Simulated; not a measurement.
Method: DFT PBE, scalar-relativistic, plane waves, PAW, and for the lanthanide a 4f-in-core norm-conserving potential. Cutoff 660 eV, Γ-centred meshes of about 0.25 Å⁻¹ or finer for metals and 0.3 Å⁻¹ for insulators (2π included), Gaussian smearing. No spin polarisation.

These are static total energies at zero pressure.

Two forms of Na₄PrF were relaxed alike.

1.

```yaml
crystal:
  lattice:
    - [4.59719, 0.00000, 0.00000]
    - [0.00000, 4.59719, 0.00000]
    - [0.00000, 0.00000, 8.39701]
  atoms:
    - { symbol: Na, position: [0.00000, 0.00000, 0.71431] }
    - { symbol: Na, position: [0.00000, 0.00000, 0.28569] }
    - { symbol: Na, position: [0.50000, 0.00000, 0.00000] }
    - { symbol: Na, position: [0.00000, 0.50000, 0.00000] }
    - { symbol: Pr, position: [0.50000, 0.50000, 0.50000] }
    - { symbol: F, position: [0.00000, 0.00000, 0.00000] }
```

2.

```yaml
crystal:
  lattice:
    - [7.33023, 0.00000, 0.00000]
    - [0.00000, 7.33023, 0.00000]
    - [0.00000, 0.00000, 3.41160]
  atoms:
    - { symbol: Na, position: [0.29870, 0.00000, 0.50000] }
    - { symbol: Na, position: [0.70130, 0.00000, 0.50000] }
    - { symbol: Na, position: [0.00000, 0.70130, 0.50000] }
    - { symbol: Na, position: [0.00000, 0.29870, 0.50000] }
    - { symbol: Pr, position: [0.50000, 0.50000, 0.00000] }
    - { symbol: F, position: [0.00000, 0.00000, 0.50000] }
```

Problem. Which would you expect to be lower, and how large is the difference?

Solution. They are level within the accuracy (under 1 meV/atom apart). Cell 1 has space group P4/mmm (No. 123), 29.6 Å³/atom and no gap on its mesh; cell 2 has space group P4/mmm (No. 123), 30.6 Å³/atom and no gap. Counting Na or Pr atoms around F (for each partner element, those within 1.25 times its shortest distance or 1.15 times the sum of covalent radii, where it is the nearest in units of that sum or under 1.3), cell 1 has F 6 and cell 2 has F 4. Both come from trial cells of a structure search, whose lowest cell (R-3m, 28.4 Å³/atom) lies 171 meV/atom below the lower of the two.

The k mesh leaves some 4 meV/atom of noise in the energy of each metallic cell. Cells relaxed within their symmetry can be saddle points. Some structure types and database cells were kept out of the candidates from the start, so a known form may be missing.

The lanthanide is trivalent by construction, without f bands, f moments or other valences.

Time and hardware: 3 of the runs behind this (PBE cell relaxation; inputs of 6 atoms) took 2 to 8.4 min of wall time each, on one thread of Arm Neoverse V1. Launch command: `dft run input.yaml --threads 1 --pin off --max-ram 2816MiB --backend cpu --events-out ev --progress --plain --runs-dir out`. The hosts were shared, and the program was a development build.
